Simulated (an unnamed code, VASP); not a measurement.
In2Se in VASP and in the unnamed code

Contents of INCAR:

```
PREC = Accurate
ENCUT = 520
EDIFF = 1E-7
ISMEAR = 0
SIGMA = 0.05
LREAL = F
LASPH = T
NELM = 80
ALGO = Normal
ISIF = 2
LWAVE = F
LCHARG = F
GGA = PE
NBANDS = 23
```

KPOINTS

```
regular mesh
0
Gamma
  4 4 4
```

POSCAR

```
In2Se
1.0
    0.0000000000      3.4565698049      3.4565698049
    3.4565698049      0.0000000000      3.4565698049
    3.4565698049      3.4565698049      0.0000000000
Se In
1 2
Direct
    0.0000000000      0.0000000000      0.0000000000
    0.2500000000      0.2500000000      0.2500000000
    0.7500000000      0.7500000000      0.7500000000
```

Input for the unnamed code:

```yaml
crystal:
  lattice:
    - [0.0, 3.4565698049, 3.4565698049]
    - [3.4565698049, 0.0, 3.4565698049]
    - [3.4565698049, 3.4565698049, 0.0]
  atoms:
    - { symbol: Se, position: [0.0, 0.0, 0.0] }
    - { symbol: In, position: [0.25, 0.25, 0.25] }
    - { symbol: In, position: [0.75, 0.75, 0.75] }
basis:
  ecutwfc: 420
kpoints:
  mp_grid: { grid: [4, 4, 4] }
hamiltonian:
  xc: pbe
scf:
  occupations: { method: gaussian, width: 0.05 }
output:
  forces: true
  stress: true
  eigenvalues: true
```

The cell comes from a database or a generator and needn't be the stable form of this composition.

Alike in both runs: task single point; functional PBE; k mesh 4 × 4 × 4; occupations gaussian, width 0.05 eV; no spin polarisation.

|  | VASP | unnamed code |
| --- | --- | --- |
| version | VASP 6.6.1 | unnamed code |
| potentials or method | VASP PAW PBE potentials, release 64 (Se, In_d) | scalar-relativistic, plane waves, PAW |
| plane-wave cutoff (eV) | 520 | 420 |
| valence electrons in the cell | 32 | 42 |

```tsv
	VASP	unnamed code	unnamed code less VASP
gap on the k mesh at the Fermi level (eV)	none	none	-
pressure (GPa)	7.8	7.8	0.00
```

A gap of «none» marks a metal or a gap that the smearing closes. The functional is the same, so the differences come from potentials, cutoffs and numerics. The two sets of potentials don't hold the same shells in valence.

Caveats: the k mesh is coarse (spacing up to 0.39 Å⁻¹), so the values aren't converged.
